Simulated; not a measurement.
SiS₂, 3R-MoS2 type, relaxed with r2SCAN+rVV10. Space group R3m (No. 160), trigonal; conventional cell a = 3.227 Å, c = 18.030 Å, 18.06 Å³ an atom. Around Si lie 6 S at 2.36 Å; around S lie 3 Si at 2.36 Å.

The axes x, y and z are those of this cell:
```
CELL_PARAMETERS angstrom
1.61326 0.93142 6.00994
-1.61326 0.93142 6.00994
0.00000 -1.86284 6.00994
ATOMIC_POSITIONS crystal
Si 0.00000 0.00000 0.00000
S 0.41364 0.41364 0.41364
S 0.25303 0.25303 0.25303
```

Unstrained: The r2SCAN gap is indirect, 0.348 eV (T to k = (0.203, 0.203, -0.312)), below the direct gap of 1.338 eV at k = (0.200, 0.200, -0.300). HSE06 gives an indirect gap of 0.774 eV, from T to k = (0.203, 0.203, -0.312); the least direct gap is 1.853 eV at k = (1/6, 1/6, -1/3). Meshes: r2SCAN 10×10×10, HSE06 6×6×6. Strains are changes of length per length. After each strain the atoms were relaxed again with r2SCAN+rVV10 within the symmetry that the strain leaves, so tilts or polar shifts that break it weren't tested; points keep the names that they have in the unstrained zone. Note: simulated data, non-magnetic, for a generated structure that need not be the stable one.

(1) Estimate what epitaxial -1.0 % in the xy plane, free normal strain +0.30 % does to the gap.

(2) For epitaxial +1.0 % in the xy plane, how far does the free direction move, and what happens to the gap?

(3) Apply uniaxial +4.0 % along z, other directions held. How far does the gap move, against the unstrained cell?

(4) Estimate what isotropic +1.5 % on every length does to the gap.

(5) Order the strained cells by their HSE06 gap, smallest first.
A. uniaxial +4.0 % along z, other directions held
B. epitaxial +1.0 % in the xy plane
C. epitaxial -1.0 % in the xy plane

Results:

(1) r2SCAN: the gap goes from 0.348 to 0.286 eV (-0.062 eV); the edges go from T → (0.203, 0.203, -0.312) to T → (0.201, 0.201, -0.315). HSE06: the gap goes from 0.774 to 0.719 eV (-0.055 eV); the edges go from T → (0.203, 0.203, -0.312) to T → (0.201, 0.201, -0.315).

(2) The normal strain at zero normal stress is -0.47 %, 0.47 of the in-plane strain with the sign turned. r2SCAN: the gap goes from 0.348 to 0.394 eV (+0.046 eV); the edges go from T → (0.203, 0.203, -0.312) to T → (0.206, 0.206, -0.310). HSE06: the gap goes from 0.774 to 0.814 eV (+0.040 eV); the edges go from T → (0.203, 0.203, -0.312) to T → (0.206, 0.206, -0.310).

(3) r2SCAN: the gap goes from 0.348 to 0.359 eV (+0.011 eV); the edges go from T → (0.203, 0.203, -0.312) to T → (0.180, 0.180, -0.328). HSE06: the gap goes from 0.774 to 0.794 eV (+0.020 eV); the edges go from T → (0.203, 0.203, -0.312) to T → (0.180, 0.180, -0.328).

(4) r2SCAN: the gap goes from 0.348 to 0.418 eV (+0.070 eV); the edges go from T → (0.203, 0.203, -0.312) to T → (0.198, 0.198, -0.312).

(5) C (0.72 eV), A (0.79 eV), B (0.81 eV).

Where an edge lies off the special points, it is a point of the mesh or the k point where a search put PBE's edge or least direct gap, reused for the other functionals, whose own edges may lie a little apart.

Coordinates of k points refer to the reciprocal vectors of the primitive cell of the runs.

Wall times with 3 atoms in the input: r2SCAN single point (5 runs), 20 to 26 s each; HSE06 single point (4 runs), 3.6 to 3.9 min each. They ran on 2 threads of Arm Neoverse N1. Launch command: `dft run input.yaml --threads 2 --pin off --max-ram 2211MiB --backend cpu --events-out ev --progress --plain --runs-dir out`. The times give a sense of scale, and aren't a controlled comparison. The hosts were shared, so the times are rough. The program was a development build.
